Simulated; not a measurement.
# Relaxing an invented GaBiSe₄ structure

Theory: DFT PBE, scalar-relativistic, plane waves, PAW. Cutoff 420 eV, Gaussian smearing, Γ-centred meshes. Cell and atoms relax first on a coarse mesh, the cell is then made exact in the group found at 0.06 to 0.08 Å, and last on a converged mesh; the steps can't lower the symmetry of their start. No spin polarisation.

The cell of GaBiSe₄ is invented: species swapped into a database cell of FeCoAs4 (P2/m, No. 10), with Ga on the Fe sites, Bi on the Co sites and Se on the As sites. Lengths were set from tabulated atomic sizes, so they are only a guess.

```cif
data_structure
_symmetry_space_group_name_H-M 'P2/m'
_symmetry_Int_Tables_number 10
_cell_length_a 5.8540
_cell_length_b 3.3591
_cell_length_c 6.6950
_cell_angle_alpha 90.000
_cell_angle_beta 90.075
_cell_angle_gamma 90.000
_cell_volume 131.65
loop_
_atom_site_label
_atom_site_type_symbol
_atom_site_symmetry_multiplicity
_atom_site_Wyckoff_symbol
_atom_site_fract_x
_atom_site_fract_y
_atom_site_fract_z
_atom_site_occupancy
Ga1 Ga 1 a 0.00000 0.00000 0.00000 1
Bi1 Bi 1 h 0.50000 0.50000 0.50000 1
Se1 Se 2 n 0.31666 0.50000 0.86673 1
Se2 Se 2 m 0.82032 0.00000 0.63869 1
```

Energies over the elements count from the elements' standard structures at the same level, with no fitted energy shifts.

**Question.** Where does the relaxation end?

**Answer.** The symmetry stays P2/m (No. 10). The volume per atom grows by 25.5 %, from 21.9 to 27.5 Å³. The shortest distance goes from 2.64 Å (Ga–Se) to 2.38 Å (Se–Se). The end is written in a standard setting, so origin, axes and order of atoms can differ from the start's. Conventional cell: a = 6.049 Å, b = 3.857 Å, c = 7.181 Å, β = 99.5°. Ga is surrounded by 4 Se at 2.56 Å and 2 Se at 3.05 Å; around Bi lie 6 Se at 2.89–3.04 Å; Se on its first site has 2 Ga at 2.56 Å and 1 Bi at 2.89 Å; Se on its second site has 1 Se at 2.38 Å, 2 Bi at 3.04 Å and 1 Ga at 3.05 Å.

```
CELL_PARAMETERS angstrom
6.04928 0.00000 0.00000
0.00000 3.85748 0.00000
-1.18878 0.00000 7.08197
ATOMIC_POSITIONS crystal
Ga 0.00000 0.00000 0.00000
Bi 0.50000 0.50000 0.50000
Se 0.26604 0.50000 0.11451
Se 0.73396 0.50000 0.88549
Se 0.83806 0.00000 0.38097
Se 0.16194 0.00000 0.61903
```

**Question.** Give its energy and gap.

**Answer.** The formation energy is −0.20 eV/atom. The gap on the 6×8×6 mesh of the 6-atom cell is 0 eV (the bands overlap slightly).

The last run used Gaussian smearing of 0.10 eV. Spin–orbit coupling, which can matter for Bi, is left out. The zero gap may come from the functional, which often closes small gaps, or the cell may be a true semimetal. The reference form of Se is held partly by dispersion forces, which this level lacks. Symmetry constrained the relaxation, so the result can be a saddle point. Another cell of the same search, in P2/c, lies 67 meV/atom lower, so this cell isn't the stable form at this level.

Timing: 3 of the runs behind this (PBE cell relaxation; inputs of 6 to 12 atoms) took 55 s to 10 min of wall time each, on 1 to 4 threads of Intel Xeon at 2.7 GHz. Launch command of the longest: `dft run input.yaml --threads 1 --pin off --max-ram 2560MiB --backend cpu --events-out ev --progress --plain --runs-dir out`. The hosts were shared, so the times are rough. The program was a development build.
